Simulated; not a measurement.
Level of theory: DFT PBE, scalar-relativistic, plane waves, PAW. All cells share a 420 eV cutoff and Γ-centred k meshes spaced at most about 0.3 Å⁻¹ (about 0.25 or finer for metals, 2π included). No spin polarisation.

All energies are static (0 K, no zero-point motion).

Two relaxed structures of Cs₂Ge₃:

A.

```xyz
5
Lattice="5.7903 0.0000 0.0000 -2.8951 5.0145 0.0000 0.0000 0.0000 7.8209" Properties=species:S:1:pos:R:3 pbc="T T T"
Cs    0.0000    0.0000    0.0000
Cs    0.0000    3.3430    3.9105
Ge    2.8951    1.6715    2.7203
Ge    2.8951    1.6715    5.1007
Ge    0.0000    0.0000    3.9105
```

B.

```xyz
5
Lattice="5.6851 0.0000 0.0000 -2.8425 4.9234 0.0000 0.0000 0.0000 7.9421" Properties=species:S:1:pos:R:3 pbc="T T T"
Cs    0.0000    0.0000    0.0000
Cs    0.0000    0.0000    3.9710
Ge    2.8425    1.6411    1.1994
Ge    2.8425    1.6411    6.7426
Ge    0.0000    3.2823    0.0000
```

Question: Which arrangement of the elements on these sites is preferred, and by what margin?

Answer: A is lower, by 65 meV/atom. The two share one framework of sites and differ in which element sits where. A has space group P-6m2 (No. 187), 45.4 Å³/atom and no gap on its mesh; B has space group P-6m2 (No. 187), 44.5 Å³/atom and no gap. Counting Ge atoms around Cs (those within 1.25 times the shortest such distance or 1.15 times the sum of covalent radii; a plus sign parts nearer from farther groups; the shortest distance is added where it is long for a bond; a slash parts the counts of unlike sites), A has Cs 2+6/9 and B has Cs 9/6+6 from 4.3 Å. A and B both hold Ge–Ge pairs. Even the lower one lies +0.28 eV/atom against the reference forms of the elements (uncorrected), so neither is stable at this level. Both come from invented guesses. The lowest form computed isn't among them: it has space group Immm (No. 71), 39.2 Å³/atom and lies 0.30 eV/atom below the best shown.
